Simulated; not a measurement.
Method: DFT PBE, scalar-relativistic, plane waves, PAW. All cells share a 420 eV cutoff and Γ-centred k meshes spaced at most about 0.3 Å⁻¹ (about 0.25 or finer for metals, 2π included). No spin polarisation.

Each guess is relaxed in cell and atoms at zero pressure, on a coarse mesh first where it starts far from rest and then on a converged one. The steps can't lower the symmetry of the start, but it can rise. Energies are static (0 K, no zero-point motion).

Two unrelaxed guesses for Ti₄Pb:

A.

```yaml
crystal:
  lattice:
    - [3.04788, 0.00000, 0.00000]
    - [-1.52394, 2.63954, 0.00000]
    - [0.00000, 0.00000, 9.80039]
  atoms:
    - { symbol: Ti, position: [0.33333, 0.66667, 0.86586] }
    - { symbol: Ti, position: [0.33333, 0.66667, 0.37680] }
    - { symbol: Ti, position: [0.66667, 0.33333, 0.13414] }
    - { symbol: Ti, position: [0.66667, 0.33333, 0.62320] }
    - { symbol: Pb, position: [0.00000, 0.00000, 0.00000] }
```

B.

```yaml
crystal:
  lattice:
    - [4.56071, 0.00000, 0.00000]
    - [0.00000, 4.56071, 0.00000]
    - [0.00000, 0.00000, 4.56071]
  atoms:
    - { symbol: Ti, position: [0.00000, 0.00000, 0.00000] }
    - { symbol: Ti, position: [0.50000, 0.00000, 0.00000] }
    - { symbol: Ti, position: [0.00000, 0.50000, 0.00000] }
    - { symbol: Ti, position: [0.00000, 0.00000, 0.50000] }
    - { symbol: Pb, position: [0.50000, 0.50000, 0.50000] }
```

Question: Do they relax into the same structure? If not, which is lower?

Answer: No. A ends lower, by 0.62 eV/atom. A: P-3m1 at 15.8 Å³/atom → P-3m1 at 19.4 Å³/atom; B: Pm-3m at 19.0 Å³/atom → Pm-3m at 20.9 Å³/atom. Counting all near atoms (those within 1.25 times the shortest distance at each site; a plus sign parts nearer from farther groups; a slash parts the counts of unlike sites), the end of A has Ti 12, Pb 12 and the end of B has Ti 2/6, Pb 12+8. End of A. Conventional cell: a = 3.111 Å, c = 11.560 Å. Ti on its first site has 3 Ti at 2.80 Å, 3 Pb at 3.07 Å and 6 Ti at 3.11 Å; Ti on its second site is surrounded by 6 Ti at 2.80–2.90 Å and 6 Ti at 3.11 Å; around Pb lie 6 Ti at 3.07 Å and 6 Pb at 3.11 Å. End of B. Conventional cell: a = 4.707 Å. Ti on a site of symmetry m-3m is surrounded by 6 Ti at 2.35 Å; around Ti on a site of symmetry 4/mmm lie 2 Ti at 2.35 Å, 4 Pb at 3.33 Å and 8 Ti at 3.33 Å; Pb is surrounded by 12 Ti at 3.33 Å.

Cells without such a test can be saddle points. Shaken at random and relaxed again, the end of A falls into a cell with space group C2/m (No. 12), 29 meV/atom lower and the lowest form computed, so it is a saddle point or a shallow minimum. Even the lowest of the cells shown lies +0.11 eV/atom against the elements. Spin–orbit coupling, which can matter for Pb, is left out. Some types were kept out of the candidates beforehand, so the set may lack a known form.
